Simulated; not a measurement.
# Calculated 14N nuclear quadrupole resonance for Mo2N

Cell: a COD entry, ions relaxed with PBE at fixed cell.

Space group I4_1/amd:1 (No. 141); a = 4.2000, c = 8.0000 Å.

| site | Wyckoff | site symmetry | x | y | z |
| --- | --- | --- | --- | --- | --- |
| Mo | 8e | 2mm. | 0.0000 | 0.0000 | 0.2610 |
| N | 4a | -4m2 | 0.0000 | 0.0000 | 0.0000 |

One atom of each set is listed; the run and its k-mesh use a cell of 6 atoms with edges of 4.98, 4.98, 4.98 Å.

Method: Kohn–Sham DFT, LDA, plane waves and PAW, scalar-relativistic, 420 eV cutoff, Γ-centred 16×16×16 k-points, Fermi–Dirac smearing 0.05 eV.

14N: I = 1, Q = 20.44 mb (year-2017 value). Static lattice, zero field.

(1) The simulated lines lie at 0.493 MHz. What are |C_Q|, η and |V_zz| at N?

Results:

(1) For I = 1 the lines are ν± = (3/4)|C_Q|(1 ± η/3) and ν₀ = |C_Q|η/2. Here |C_Q| = 0.658 MHz, η = 0.00 and |V_zz| = 1.33 × 10²¹ V/m². The calculation gives V_zz positive; the lines don't show the sign. The site has 6 Mo at 2.09–2.10 Å.

An axis of threefold or higher order runs through N, so V_zz lies along it and η is zero.

At this cell the LDA pressure is -5 GPa, so with LDA the cell would shrink if it were relaxed. The run finds no gap above 0.1 eV (a metal, or nearly one), so the gradients can move by 10 % or more with the k-mesh. Without spin–orbit coupling (the program notes it for Mo) the gradients can shift by some per cent, and by up to a factor of two, as the program warns.

Hardware: 1 thread of Intel Xeon 6975P-C (Granite Rapids) (x86_64; 16 cores open to the job, memory cap 3.0 GiB, no GPU), a shared host with a load of 0.7 a core. Wall time 44 s, CPU time 41 s, peak memory 0.88 GiB.
